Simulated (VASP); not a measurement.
Ta3Si3N:

```xyz
7
Lattice="4.4128 0.0000 0.0000 0.0000 4.4128 0.0000 0.0000 0.0000 4.4128" Properties=species:S:1:pos:R:3 pbc="T T T"
Ta    0.0000    2.2064    0.0000
Ta    0.0000    0.0000    2.2064
Ta    2.2064    0.0000    0.0000
Si    2.2064    0.0000    2.2064
Si    2.2064    2.2064    0.0000
Si    0.0000    2.2064    2.2064
N     2.2064    2.2064    2.2064
```

The cell was built by a generator and needn't be a form met in nature.

* Program: VASP 6.6.1
* Task: relaxation of cell and atoms
* Functional: PBE
* Potentials or basis: VASP PAW PBE potentials, release 64 (Ta_pv, Si, N)
* Cutoff: 520 eV
* k mesh: 3 × 3 × 3
* Occupations: gaussian, width 0.15 eV
* Spin: no spin polarisation

At the start: pressure 96.9 GPa; volume 12.28 Å³/atom.

**Question.** How do energy, volume and symmetry change on relaxing?

**Answer.** Over 5 steps the energy falls by 1177.2 meV/atom and the volume is 17.44 Å³/atom (+42.0 %); space group Pm-3m (No. 221, to 0.05 Å).

The path:
| step | energy change (eV) | largest force (eV/Å) | pressure (GPa) | volume (Å³) |
| --- | --- | --- | --- | --- |
| 1 | 0.0000 | 0.0000 | 96.89 | 85.93 |
| 2 | 3.8747 | 0.0000 | -25.53 | 215.27 |
| 3 | -8.1231 | 0.0000 | -6.22 | 127.87 |
| 4 | -8.2294 | 0.0000 | -1.94 | 123.76 |
| 5 | -8.2406 | 0.0000 | -0.17 | 122.06 |

Final structure:
```
Ta Si N
1.0
     4.96049    0.00000    0.00000
     0.00000    4.96049    0.00000
     0.00000    0.00000    4.96049
Ta Si N
3 3 1
Cartesian
  0.0000 2.4802 0.0000
  0.0000 0.0000 2.4802
  2.4802 0.0000 0.0000
  2.4802 0.0000 2.4802
  2.4802 2.4802 0.0000
  0.0000 2.4802 2.4802
  2.4802 2.4802 2.4802
```

Caveat: the k mesh is coarse (spacing up to 0.47 Å⁻¹), so the values aren't converged; the volume moved by over 15 % at a fixed basis, so the end points are rough.

Run time: the PBE cell relaxation behind this (7 atoms in its input) took 42 s of wall time on 2 MPI ranks of Intel Xeon Platinum 8259CL (Skylake/Cascade Lake). Command: `mpirun -np 2 vasp_std > vasp.out`. The host was shared, so the time is rough.
